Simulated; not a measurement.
Level of theory: DFT PBE, scalar-relativistic, plane waves, PAW. All cells share a 420 eV cutoff and Γ-centred k meshes spaced about 0.3 Å⁻¹ or finer (0.25 for metals, 2π included). No spin polarisation.

Relaxed forms of Al2InN3:

Cell 1.

```
CELL_PARAMETERS angstrom
-1.62819 1.62819 6.93773
1.62819 -1.62819 6.93773
1.62819 1.62819 -6.93773
ATOMIC_POSITIONS crystal
Al 0.67484 0.67484 0.00000
Al 0.32516 0.32516 0.00000
In 0.00000 0.00000 0.00000
N 0.39857 0.89857 0.50000
N 0.10143 0.60143 0.50000
N 0.75000 0.25000 0.50000
```

Cell 2.

```
CELL_PARAMETERS angstrom
3.26508 0.00000 0.00000
-1.63254 2.82764 0.00000
0.00000 0.00000 16.05242
ATOMIC_POSITIONS crystal
Al 0.66667 0.33333 0.50660
Al 0.66667 0.33333 0.16025
Al 0.33333 0.66667 0.00660
Al 0.33333 0.66667 0.66025
In 0.33333 0.66667 0.33415
In 0.66667 0.33333 0.83415
N 0.66667 0.33333 0.62483
N 0.66667 0.33333 0.27741
N 0.33333 0.66667 0.47176
N 0.33333 0.66667 0.12483
N 0.33333 0.66667 0.77741
N 0.66667 0.33333 0.97176
```

Cell 3.

```
CELL_PARAMETERS angstrom
4.91703 -2.82774 0.00000
4.91703 2.82774 0.00000
0.00000 0.00000 5.24984
ATOMIC_POSITIONS crystal
Al 0.16512 0.49159 0.00043
Al 0.50841 0.83488 0.00043
Al 0.83488 0.50841 0.50043
Al 0.49159 0.16512 0.50043
In 0.82207 0.17793 0.99572
In 0.17793 0.82207 0.49572
N 0.83363 0.53665 0.86438
N 0.46335 0.16637 0.86438
N 0.20165 0.79835 0.91466
N 0.79835 0.20165 0.41466
N 0.16637 0.46335 0.36438
N 0.53665 0.83363 0.36438
```

Task: How do gap and energy differ between these forms?

Result: Gaps on the mesh: 2.16 eV for cell 3, 1.64 eV for cell 1, 1.23 eV for cell 2. Lowest in energy is cell 3; cell 1 lies 64 meV/atom higher and cell 2 lies 99 meV/atom higher. The lowest form also has the widest gap. Counting N atoms around Al and In (those within 1.25 times the shortest such distance or 1.15 times the sum of covalent radii): cell 1 (I-4m2, 12.3 Å³/atom) has Al 4, In 4; cell 2 (P6_3mc, 12.4 Å³/atom) has Al 4, In 4; cell 3 (Cmc2_1, 12.2 Å³/atom) has Al 4, In 4.

Gaps are read on each cell's k mesh and can be smaller between its points; Kohn–Sham gaps at this level usually fall short of measured ones. With atoms moved at random, cell 3 came back. Cell 1 and cell 2 had no clear such test and can be saddle points. Some types were kept out of the candidates beforehand, so the set may lack a known form.

Timing: 3 of the runs behind this (PBE cell relaxation; inputs of 6 to 12 atoms) took 2.3 to 3 min of wall time each, on one thread of Intel Xeon at 2.5 GHz (Skylake/Cascade Lake). Launch command: `dft run input.yaml --threads 1 --pin off --max-ram 2560MiB --backend cpu --events-out ev --progress --plain --runs-dir out`. The hosts were shared, and the program was a development build.
